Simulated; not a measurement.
Level of theory: DFT PBE, scalar-relativistic, plane waves, PAW. All cells share a 420 eV cutoff and Γ-centred k meshes spaced at most about 0.3 Å⁻¹ (about 0.25 or finer for metals, 2π included). No spin polarisation in the final relaxations.

All energies are static (0 K, no zero-point motion).

Compare these two cells of NbWCN, each relaxed at this level.

1.

```xyz
4
Lattice="2.9282 0.0000 0.0000 -1.4641 2.5359 0.0000 0.0000 0.0000 5.8283" Properties=species:S:1:pos:R:3 pbc="T T T"
Nb    1.4641    0.8453    3.6205
W     1.4641    0.8453    0.7358
C     0.0000    1.6906    2.1157
N     0.0000    0.0000    5.1223
```

2.

```xyz
8
Lattice="4.3525 0.0000 0.0000 0.0000 4.3525 0.0000 0.0000 0.0000 4.5120" Properties=species:S:1:pos:R:3 pbc="T T T"
Nb    2.1762    0.0000    0.2028
Nb    0.0000    2.1762    4.3093
W     0.0000    0.0000    2.2560
W     2.1762    2.1762    2.2560
C     0.0000    2.1762    2.0731
C     2.1762    0.0000    2.4389
N     0.0000    0.0000    0.0000
N     2.1762    2.1762    0.0000
```

Question: Which is lower in energy, and by how much?

Answer: Cell 1 is lower, by 73 meV/atom. Cell 1 has space group P3m1 (No. 156), 10.8 Å³/atom and no gap on its mesh; cell 2 has space group P4/nmm (No. 129), 10.7 Å³/atom and no gap. In cell 1, Nb has 3 N at 2.26 Å, 3 C at 2.26 Å, 2 W at 2.88–2.94 Å and 6 Nb at 2.93 Å; W has 3 C at 2.18 Å, 3 N at 2.22 Å, 2 Nb at 2.88–2.94 Å and 6 W at 2.93 Å; C has 3 W at 2.18 Å and 3 Nb at 2.26 Å; around N lie 3 W at 2.22 Å and 3 Nb at 2.26 Å. In cell 2, Nb has 4 N at 2.19 Å, 2 C at 2.24–2.28 Å, 4 W at 2.99 Å, 4 Nb at 3.10 Å and 4 W at 3.28 Å; around W lie 4 C at 2.18 Å, 2 N at 2.26 Å, 4 Nb at 2.99 Å, 4 W at 3.08 Å and 4 Nb at 3.28 Å; C has 4 W at 2.18 Å and 2 Nb at 2.24–2.28 Å; N has 4 Nb at 2.19 Å and 2 W at 2.26 Å. Both come from invented guesses.

These runs have no spin–orbit coupling, which can matter for W. A magnetic state wasn't ruled out in cells without spin, among them P3m1. With atoms moved at random, P3m1 came back. Other cells relaxed within their symmetry can be saddle points.

Time and hardware: of two of the runs behind this (PBE cell relaxation; inputs of 4 to 8 atoms), the shorter needed 1.7 min of wall time and the longer 2.8 min, on one thread of AMD EPYC 7R43 (Zen 3). Launch command: `dft run input.yaml --threads 1 --pin off --max-ram 2560MiB --backend cpu --events-out ev --progress --plain --runs-dir out`. The hosts were shared, and the program was a development build.
